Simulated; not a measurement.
All numbers below come from DFT PBE, scalar-relativistic, plane waves, PAW. All cells share a 420 eV cutoff and Γ-centred k meshes spaced at most about 0.3 Å⁻¹ (about 0.25 or finer for metals, 2π included). Spin is collinear.

Temperature and zero-point effects are left out.

Two forms of Eu3MgB were relaxed alike.

1. (parallel moments up to 6.7 μB)

```xyz
5
Lattice="5.3796 0.0000 0.0000 0.0000 5.3796 0.0000 0.0000 0.0000 5.3796" Properties=species:S:1:pos:R:3 pbc="T T T"
Eu    0.0000    2.6898    2.6898
Eu    2.6898    0.0000    2.6898
Eu    2.6898    2.6898    0.0000
Mg    0.0000    0.0000    0.0000
B     2.6898    2.6898    2.6898
```

2. (opposed moments near 6.7 μB on the magnetic atoms, averaged by element; signs in the order of the file 0 + − − 0)

```xyz
5
Lattice="5.3588 0.0000 0.0000 0.0000 5.3588 0.0000 0.0000 0.0000 5.4526" Properties=species:S:1:pos:R:3 pbc="T T T"
Mg    2.6794    2.6794    2.7263
Eu    0.0000    0.0000    2.7263
Eu    2.6794    0.0000    0.0000
Eu    0.0000    2.6794    0.0000
B     0.0000    0.0000    0.0000
```

Problem. Which magnetic state is lower, and by how much?

Solution. Cell 1 is lower, by 10 meV/atom. The two are one arrangement of atoms in two magnetic states, so this is the energy between those states, with the strain that each brings. Cell 1 has the antiperovskite type, space group Pm-3m (No. 221), 31.1 Å³/atom and no gap on its mesh; cell 2 has space group P4/mmm (No. 123), 31.3 Å³/atom and no gap. Even the lower one lies +0.16 eV/atom against the reference forms of the elements (uncorrected), so neither is stable at this level. In cell 1, around Eu lie 2 B at 2.69 Å, 4 Mg at 3.80 Å and 8 Eu at 3.80 Å; around Mg lie 12 Eu at 3.80 Å; around B lie 6 Eu at 2.69 Å. In cell 2, Mg has 12 Eu at 3.79–3.82 Å; Eu on a site of symmetry 4/mmm has 2 B at 2.73 Å, 4 Mg at 3.79 Å and 8 Eu at 3.82 Å; B is surrounded by 6 Eu at 2.68–2.73 Å; 1 more site not described. Both come from invented guesses.

The k mesh leaves some 4 meV/atom of noise in the energy of each metallic cell. The 4f shell of Eu is treated without a Hubbard U, which places its levels poorly. The magnetic state reached may not be the lowest.
